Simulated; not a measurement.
## Relaxing TlCl2

Level of theory: DFT PBE, scalar-relativistic, plane waves, PAW. Cutoff 420 eV, Γ-centred k mesh, Gaussian smearing, no spin polarisation in the final step.

The start puts TlCl2 on the sites of a reported ZnCl2 cell (P4_2/nmc, No. 137), with Tl in place of Zn, at a guessed volume.

```
CELL_PARAMETERS angstrom
4.10287 0.00000 0.00000
0.00000 4.10287 0.00000
0.00000 0.00000 11.83178
ATOMIC_POSITIONS crystal
Tl 0.00000 0.00000 0.00000
Tl 0.50000 0.50000 0.50000
Cl 0.00000 0.50000 0.12500
Cl 0.00000 0.50000 0.62500
Cl 0.50000 0.00000 0.37500
Cl 0.50000 0.00000 0.87500
```

Cell and atoms relax at zero pressure; the relaxation can't lower the symmetry of the start. After a coarse first stage the cell is made exact in the group found at 0.06 Å.

Formation energies are uncorrected and refer to the elements' standard structures at the same level (Cl₂ as a molecule).

Question: Describe the relaxed structure.

Answer: It keeps P4_2/nmc (No. 137), but not the shape of the type it started on. The result has the tetragonal zirconia structure. Conventional cell: a = 4.968 Å, c = 7.888 Å. Around Tl lie 4 Cl at 2.74 Å; around Cl lie 2 Tl at 2.74 Å.

```xyz
6
Lattice="4.9679 0.0000 0.0000 0.0000 4.9679 0.0000 0.0000 0.0000 7.8878" Properties=species:S:1:pos:R:3 pbc="T T T"
Tl    0.0000    0.0000    0.0000
Tl    2.4839    2.4839    3.9439
Cl    0.0000    2.4839    1.1556
Cl    0.0000    2.4839    5.0995
Cl    2.4839    0.0000    2.7883
Cl    2.4839    0.0000    6.7322
```

Question: What are its volume, energy, density and gap?

Answer: The volume per atom is 32.4 Å³. The density is 4.7 g/cm³. The energy over the elements is -0.71 eV/atom. The gap on the 8×8×6 mesh is 0 eV (a metal).

The final run used a 8×8×6 mesh on its 6-atom cell and 0.10 eV smearing. The k mesh leaves about 4 meV/atom of noise in metals. Weakly bound directions are ill-defined at this level, which has no dispersion term. Spin–orbit coupling is left out. A structure relaxed within its symmetry needn't be a true minimum.

Cost: 3 runs of about 3.3 core-minutes in all, on Intel Xeon Platinum 8375C (Ice Lake) (shared hosts).